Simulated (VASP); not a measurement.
# Ti2C (R-3m) in VASP: settings compared

One crystal, Ti2C, is run at these levels: PBE, r2SCAN; tasks: relaxation of cell and atoms, single point.

Everything below comes from runs of VASP 6.6.1. Logs are shortened: lines on timing, memory, paths and dates and some standing lists are left out, and cuts for length are marked.

## 1. The crystal as given

Symmetry: R-3m, No. 166, trigonal system. Conventional cell: a = 3.082 Å, b = 3.082 Å, c = 14.499 Å, α = 90.00°, β = 90.00°, γ = 120.00°. Around Ti (site symmetry 3m) lie 3 C at 2.11 Å. C (site symmetry -3m) is surrounded by 6 Ti at 2.11 Å.

The cell was built by a generator and needn't be a form met in nature.

## 2. Relaxation of cell and atoms, PBE

File INCAR:

```
  PREC = Accurate
  ENCUT = 520
  EDIFF = 1E-6
  ISMEAR = 0
  SIGMA = 0.1
  LREAL = F
  LASPH = T
  NELM = 120
  ALGO = Normal
  ISIF = 3
  LWAVE = F
  LCHARG = F
  GGA = PE
  IBRION = 2
  NSW = 90
  EDIFFG = -0.01
  KPAR = 4
```

File KPOINTS:

```
Automatic mesh
0
Gamma
  12 12 12
```

File POSCAR:

```
Ti2C
1.0
    1.5409804500      0.8896854800      4.8330000100
   -1.5409804500      0.8896854800      4.8330000100
    0.0000000000     -1.7793709600      4.8330000100
Ti C
2 1
Direct
    0.7453617500      0.7453617500      0.7453617500
    0.2546382500      0.2546382500      0.2546382500
    0.0000000000      0.0000000000      0.0000000000
```

Potentials or basis: VASP PAW PBE potentials, release 64 (Ti_sv, C).

Started as:

```console
> cat potpaw_PBE.64/Ti_sv/POTCAR potpaw_PBE.64/C/POTCAR > POTCAR
> mpirun -np 4 vasp_std > vasp.out
```

OUTCAR:

```text
PREC = Accurate
   ENCUT = 520
   EDIFF = 1E-6
   ISMEAR = 0
   LREAL = F
   LASPH = T
   NELM = 120
   ISIF = 3
   GGA = PE
   IBRION = 2
   NSW = 90
   EDIFFG = -0.01

 ion  position               nearest neighbor table
   1  0.745  0.745  0.745-   3 2.11   3 2.11   3 2.11   2 2.89   2 2.89   2 2.89
   2  0.255  0.255  0.255-   3 2.11   3 2.11   3 2.11   1 2.89   1 2.89   1 2.89
   3  0.000  0.000  0.000-   1 2.11   1 2.11   2 2.11   2 2.11   1 2.11   2 2.11

  LATTYP: Found a trigonal (rhomboedric) cell.
 ALAT       =     5.1501504927
 COS(alpha) =     0.8209458399

  Lattice vectors:

 A1 = (   1.5409804500,   0.8896854800,   4.8330000100)
 A2 = (  -1.5409804500,   0.8896854800,   4.8330000100)
 A3 = (   0.0000000000,  -1.7793709600,   4.8330000100)

Analysis of symmetry for initial positions (statically):
=====================================================================
 Subroutine PRICEL returns:
 Original cell was already a primitive cell.

 Routine SETGRP: Setting up the symmetry group for a
 trigonal (rhombohedral) supercell.

 Subroutine GETGRP returns: Found 12 space group operations
 (whereof 12 operations were pure point group operations)
 out of a pool of 12 trial point group operations.

The static configuration has the point symmetry D_3d.

Analysis of symmetry for dynamics (positions and initial velocities):
=====================================================================
 Subroutine PRICEL returns:
 Original cell was already a primitive cell.

 Routine SETGRP: Setting up the symmetry group for a
 trigonal (rhombohedral) supercell.

 Subroutine GETGRP returns: Found 12 space group operations
 (whereof 12 operations were pure point group operations)
 out of a pool of 12 trial point group operations.

The dynamic configuration has the point symmetry D_3d.

 Subroutine INISYM returns: Found 12 space group operations
 (whereof 12 operations are pure point group operations),
 and found     1 'primitive' translations

----------------------------------------------------------------------------------------

                                     Primitive cell

  volume of cell :      39.7559

  direct lattice vectors                    reciprocal lattice vectors
     1.540980450  0.889685480  4.833000010     0.324468750  0.187332120  0.068970274
    -1.540980450  0.889685480  4.833000010    -0.324468750  0.187332120  0.068970274
     0.000000000 -1.779370960  4.833000010     0.000000000 -0.374664239  0.068970274

  length of vectors
     5.150150493  5.150150493  5.150150494     0.380959566  0.380959566  0.380959566

  position of ions in fractional coordinates (direct lattice)
     0.745361750  0.745361750  0.745361750
     0.254638250  0.254638250  0.254638250
     0.000000000  0.000000000  0.000000000

  ion indices of the primitive-cell ions
   primitive index   ion index
                 1           1
                 2           2
                 3           3

----------------------------------------------------------------------------------------

 KPOINTS: Automatic mesh

Automatic generation of k-mesh.
 Grid dimensions read from file:
 generate k-points for:   12   12   12

 Generating k-lattice:

  Cartesian coordinates                     Fractional coordinates (reciprocal lattice)
     0.027039062  0.015611010  0.005747523     0.083333333  0.000000000 -0.000000000
    -0.027039062  0.015611010  0.005747523     0.000000000  0.083333333 -0.000000000
     0.000000000 -0.031222020  0.005747523    -0.000000000 -0.000000000  0.083333333

  Length of vectors
     0.031746631  0.031746631  0.031746630

  Shift w.r.t. Gamma in fractional coordinates (k-lattice)
     0.000000000  0.000000000  0.000000000

 Subroutine IBZKPT returns following result:
 ===========================================

 Found    189 irreducible k-points:

 Following reciprocal coordinates:
            Coordinates               Weight
  0.000000  0.000000  0.000000      1.000000
  0.083333 -0.000000 -0.000000      6.000000
  0.166667 -0.000000 -0.000000      6.000000
  0.250000  0.000000 -0.000000      6.000000
  0.333333 -0.000000 -0.000000      6.000000
  0.416667 -0.000000 -0.000000      6.000000
[... 16 lines left out ...]
  0.500000  0.166667  0.000000     12.000000
 -0.416667  0.166667  0.000000     12.000000
 [... further k-points ...]
   k-points           NKPTS =    189   k-points in BZ     NKDIM =    189   number of bands    NBANDS=     18
   number of dos      NEDOS =    301   number of ions     NIONS =      3
   total plane-waves  NPLWV =  64000
   dimension x,y,z NGX =    40 NGY =   40 NGZ =   40
   dimension x,y,z NGXF=    80 NGYF=   80 NGZF=   80
   ions per type =               2   1
   NGX,Y,Z   is equivalent  to a cutoff of  12.91, 12.91, 12.91 a.u.
   NGXF,Y,Z  is equivalent  to a cutoff of  25.82, 25.82, 25.82 a.u.
 SYSTEM =  unknown system
   PREC   = accura    normal or accurate (medium, high low for compatibility)
   ISTART =      0    job   : 0-new  1-cont  2-samecut
   ICHARG =      2    charge: 1-file 2-atom 10-const
   ISPIN  =      1    spin polarized calculation?
   LNONCOLLINEAR =      F non collinear calculations
   LSORBIT =      F    spin-orbit coupling
   LASPH  =      T    aspherical Exc in radial PAW
   ENCUT  =  520.0 eV  38.22 Ry    6.18 a.u.   9.58  9.58  9.58*2*pi/ulx,y,z
   NELM   =    120;   NELMIN=  2; NELMDL= -5     # of ELM steps
   EDIFF  = 0.1E-05   stopping-criterion for ELM
   LREAL  =      F    real-space projection
   EDIFFG = -.1E-01   stopping-criterion for IOM
   NSW    =     90    number of steps for IOM
   IBRION =      2    ionic relax: 0-MD 1-quasi-New 2-CG
   NFREE  =      1    steps in history (QN), initial steepest desc. (CG)
   ISIF   =      3    stress and relaxation
   ISYM   =      2    0-nonsym 1-usesym 2-fastsym
   POTIM  = 0.5000    time-step for ionic-motion
   TEBEG  =    0.0;   TEEND  =   0.0 temperature during run
   PSTRESS=    0.0 pullay stress
   NELECT =      28.0000    total number of electrons
   NUPDOWN=      -1.0000    fix difference up-down
   EMIN   =  10.00;   EMAX   =-10.00  energy-range for DOS
   EFERMI =   0.00;   METHOD = LEGACY
   ISMEAR =     0;   SIGMA  =   0.10  broadening in eV -4-tet -1-fermi 0-gaus
   EFERMI_NEDOS =   21; number of points for ismear=-14 and -15
   IALGO  =     38    algorithm
   IMIX   =      4    mixing-type and parameters
     AMIX     =   0.40;   BMIX     =  1.00
     AMIX_MAG =   1.60;   BMIX_MAG =  1.00
  volume/ion in A,a.u.               =      13.25        89.43
  Fermi-wavevector in a.u.,A,eV,Ry     =   1.456555  2.752490 28.865482  2.121553
  Thomas-Fermi vector in A             =   2.573460
   LORBIT       =      0    0 simple, 1 ext, 2 COOP (PROOUT), +10 PAW based schemes
   GGA     = PE    functional components
   LHFCALC =     F    Hartree Fock is set to
   AEXX    =    0.0000 exact exchange contribution
   IVDW    =     0    specifies the selected vdW correction
   LEPSILON=     F    determine dielectric tensor
   LRPA    =     F    only Hartree local field effects (RPA)
 conjugate gradient relaxation of ions
 non-spin polarized calculation
 Gauss-broadening in eV      SIGMA  =   0.10
  energy-cutoff  :      520.00
  volume of cell :       39.76
 maximum number of plane-waves:      1084
 NGX is ok and might be reduce to    40
   NGX = 19   NGY = 19   NGZ = 19

--------------------------------------- Ionic step        1  -------------------------------------------

 number of electron      28.0000004 magnetization

 Free energy of the ion-electron system (eV)
  ---------------------------------------------------
  ext. energy  EPLUGINS =         0.00000000
  ---------------------------------------------------
  free energy    TOTEN  =       -26.83798784 eV

  energy without entropy =      -26.82808837  energy(sigma->0) =      -26.83303811

------------------------ aborting loop because EDIFF is reached ----------------------------------------

  FORCE on cell =-STRESS in cart. coord.  units (eV):
  Direction    XX          YY          ZZ          XY          YZ          ZX
  --------------------------------------------------------------------------------------
  -------------------------------------------------------------------------------------
  Total        0.0523746      0.0523746     -0.0582812      0.0000000     -0.0000000     -0.0000000
  in kB        2.1107135      2.1107135     -2.3487539      0.0000000     -0.0000000     -0.0000000
  external PRESSURE =       0.6242243 kB  Pullay stress =       0.0000000 kB
[... 59 lines left out ...]
  energy  without entropy=      -26.8281837626  energy(sigma->0) =      -26.83312377

--------------------------------------- Ionic step        3  -------------------------------------------

 number of electron      28.0000004 magnetization

 Free energy of the ion-electron system (eV)
  ---------------------------------------------------
  ext. energy  EPLUGINS =         0.00000000
  ---------------------------------------------------
  free energy    TOTEN  =       -26.83806318 eV

  energy without entropy =      -26.82818598  energy(sigma->0) =      -26.83312458

 E-fermi :   8.3327     XC(G=0): -11.7985

 val. band max:        8.3256353027   @ k =   0.5000   0.1667   0.0000
 cond. band min:       8.3353814726   @ k =   0.5000   0.5000   0.3333
 fundamental gap:      0.0097461699
 Fermi energy:         8.3327009360

 k-point     1 :       0.0000    0.0000    0.0000
  band No.  band energies     occupation
      1     -48.4508      2.00000
      2     -48.3530      2.00000
      3     -25.0172      2.00000
      4     -24.5072      2.00000
      5     -24.5072      2.00000
      6     -24.4688      2.00000
[... 10 lines left out ...]
     17      10.2272      0.00000
     18      10.2272      0.00000
[... 466 lines left out ...]
      2     -48.3509      2.00000
      3     -24.8376      2.00000
      4     -24.8131      2.00000
      5     -24.7024      2.00000
      6     -24.6693      2.00000
[... 10 lines left out ...]
     17      11.0015      0.00000
     18      11.2124      0.00000

 [... further k-points ...]

------------------------ aborting loop because EDIFF is reached ----------------------------------------

  FORCE on cell =-STRESS in cart. coord.  units (eV):
  Direction    XX          YY          ZZ          XY          YZ          ZX
  --------------------------------------------------------------------------------------
  -------------------------------------------------------------------------------------
  Total       -0.0171206     -0.0171206     -0.0280953      0.0000000      0.0000000      0.0000000
  in kB       -0.6893754     -0.6893754     -1.1312819      0.0000000      0.0000000      0.0000000
  external PRESSURE =      -0.8366776 kB  Pullay stress =       0.0000000 kB
[... 18 lines left out ...]
  FREE ENERGIE OF THE ION-ELECTRON SYSTEM (eV)
  ---------------------------------------------------
  free  energy   TOTEN  =       -26.8380631848 eV

  energy  without entropy=      -26.8281859756  energy(sigma->0) =      -26.83312458

 reached required accuracy - stopping structural energy minimisation
```

Wall time 90 s (4 MPI ranks of AMD EPYC 9R45 (Zen 5), shared host); peak memory 0.3 GiB.

What came out:

| Property | Result |
| --- | --- |
| Free energy | -26.8381 eV |
| Relaxed volume | 13.26 Å³/atom |
| Relaxed cell | a = 5.146 Å, b = 5.146 Å, c = 5.146 Å, α = 34.89°, β = 34.89°, γ = 34.89° |
| Space group after relaxing (to 0.05 Å) | R-3m (No. 166) |
| Energy gained by relaxing | 0.0 meV/atom |
| Ionic steps | 3 |
| Pressure after relaxing | -0.1 GPa |
| Band gap on the k mesh | none (metal or under the smearing width) |

Final structure:
```cif
data_structure
_symmetry_space_group_name_H-M 'P 1'
_symmetry_Int_Tables_number 1
_cell_length_a 5.1459
_cell_length_b 5.1459
_cell_length_c 5.1459
_cell_angle_alpha 34.885
_cell_angle_beta 34.885
_cell_angle_gamma 34.885
_cell_volume 39.79
loop_
_atom_site_label
_atom_site_type_symbol
_atom_site_fract_x
_atom_site_fract_y
_atom_site_fract_z
_atom_site_occupancy
Ti1 Ti 0.74538 0.74538 0.74538 1
Ti2 Ti 0.25462 0.25462 0.25462 1
C1 C 0.00000 0.00000 0.00000 1
```

## 3. Relaxation of cell and atoms, PBE

File INCAR:

```
  PREC = Accurate
  ENCUT = 520
  EDIFF = 1E-7
  ISMEAR = 0
  SIGMA = 0.1
  LREAL = F
  LASPH = T
  NELM = 120
  ALGO = Normal
  ISIF = 3
  LWAVE = F
  LCHARG = F
  GGA = PE
  IBRION = 2
  NSW = 60
  EDIFFG = -0.005
  POTIM = 0.3
  KPAR = 4
```

KPOINTS is that of step 2.

File POSCAR:

```
Ti2C                                    
1.0
    1.5424695335      0.8905452028      4.8278030790
   -1.5424695335      0.8905452028      4.8278030790
   -0.0000000000     -1.7810904055      4.8278030790
  Ti              C             
     2     1
Direct
     0.7453808196887559    0.7453808196887559    0.7453808196887559
     0.2546191803112441    0.2546191803112441    0.2546191803112441
     0.0000000000000000    0.0000000000000000    0.0000000000000000
```

Potentials or basis: VASP PAW PBE potentials, release 64 (Ti_sv, C).

Started as:

```console
> cat potpaw_PBE.64/Ti_sv/POTCAR potpaw_PBE.64/C/POTCAR > POTCAR
> mpirun -np 4 vasp_std > vasp.out
```

It took 2.3 min on 4 MPI ranks of AMD EPYC 9R45 (Zen 5), shared host; peak memory 0.31 GiB.

The run converged. Its results:

```yaml
Free_energy: -26.8381 eV
Relaxed_volume: 13.25 Å³/atom
Relaxed_cell: a = 5.144 Å, b = 5.144 Å, c = 5.144 Å, α = 34.89°, β = 34.89°, γ = 34.89°
Space_group_after_relaxing_to_0.05_Å: R-3m (No. 166)
Energy_gained_by_relaxing: 0.0 meV/atom
Ionic_steps: 5
Pressure_after_relaxing: 0.0 GPa
Largest_force_after_relaxing: 0.004 eV/Å
Band_gap_on_the_k_mesh: none (metal or under the smearing width)
```

Forces in eV/Å, atoms in the order of the input:
```
Ti   0.000  0.000  0.004
Ti   0.000  0.000 -0.004
C    0.000  0.000  0.000
```

Final structure:
```cif
data_structure
_symmetry_space_group_name_H-M 'P 1'
_symmetry_Int_Tables_number 1
_cell_length_a 5.1444
_cell_length_b 5.1444
_cell_length_c 5.1444
_cell_angle_alpha 34.889
_cell_angle_beta 34.889
_cell_angle_gamma 34.889
_cell_volume 39.76
loop_
_atom_site_label
_atom_site_type_symbol
_atom_site_fract_x
_atom_site_fract_y
_atom_site_fract_z
_atom_site_occupancy
Ti1 Ti 0.74539 0.74539 0.74539 1
Ti2 Ti 0.25461 0.25461 0.25461 1
C1 C 0.00000 0.00000 0.00000 1
```

Levels at points of the mesh, in eV from the Fermi level:
```
           k point  band 11  band 12  band 13  band 14  band 15  band 16  band 17  band 18
(0.00, 0.00, 0.00)    -2.55    -2.55    -2.07     0.48     0.48     0.98     1.90     1.90
(0.50, 0.00, 0.00)    -3.00    -2.45    -1.26    -0.97     0.11     1.80     2.65     2.81
(0.50, 0.50, 0.00)    -2.87    -2.61    -1.64    -0.89     0.85     2.45     2.81     3.00
(0.50, 0.50, 0.50)    -2.40    -2.40    -0.91     0.14     0.84     0.84     1.73     1.73
```

## 4. Single point, r2SCAN

File INCAR:

```
PREC = Accurate
ENCUT = 520
EDIFF = 1E-6
ISMEAR = 0
SIGMA = 0.1
LREAL = False
LASPH = True
NELM = 150
ALGO = Normal
ISIF = 2
LWAVE = False
LCHARG = False
METAGGA = R2SCAN
LMIXTAU = True
KPAR = 4
```

File KPOINTS:

```
regular mesh
0
Gamma
  12 12 12
```

File POSCAR:

```
Ti2C                                    
1.0
    1.5421855257      0.8903812308      4.8263561095
   -1.5421855257      0.8903812308      4.8263561095
   -0.0000000000     -1.7807624616      4.8263561095
  Ti              C             
     2     1
Direct
     0.7453902312799874    0.7453902312799874    0.7453902312799874
     0.2546097687200127    0.2546097687200127    0.2546097687200127
     0.0000000000000000    0.0000000000000000    1.0000000000000000
```

Started as:

```console
> cat potpaw_PBE.64/Ti_sv/POTCAR potpaw_PBE.64/C/POTCAR > POTCAR
> mpirun -np 4 vasp_std > vasp.out
```

It took 4.8 min on 4 MPI ranks of AMD EPYC 9R45 (Zen 5), shared host; peak memory 0.32 GiB.

It converged, with:

```yaml
Free_energy: -38.0564 eV
Pressure: -0.5 GPa
Largest_force: 0.028 eV/Å
Band_gap_on_the_k_mesh: none (metal or under the smearing width)
```

Forces in eV/Å, atoms in the order of the input:
```
Ti   0.000  0.000 -0.028
Ti   0.000  0.000  0.028
C    0.000  0.000  0.000
```

Levels at points of the mesh, in eV from the Fermi level:
| k point | band 10 | band 11 | band 12 | band 13 | band 14 | band 15 | band 16 | band 17 | band 18 |
| --- | --- | --- | --- | --- | --- | --- | --- | --- | --- |
| (0.00, 0.00, 0.00) | -5.15 | -2.79 | -2.79 | -2.44 | 0.56 | 0.56 | 1.11 | 1.97 | 1.97 |
| (0.50, 0.00, 0.00) | -5.03 | -3.28 | -2.70 | -1.33 | -1.15 | 0.08 | 1.88 | 2.79 | 2.97 |
| (0.50, 0.50, 0.00) | -5.37 | -3.17 | -2.86 | -1.69 | -1.10 | 0.82 | 2.59 | 2.91 | 3.16 |
| (0.50, 0.50, 0.50) | -6.07 | -2.63 | -2.63 | -1.06 | 0.19 | 0.93 | 0.93 | 1.80 | 1.80 |

Caveat: the PAW data sets were made with another functional, which shifts forces and pressure a little.
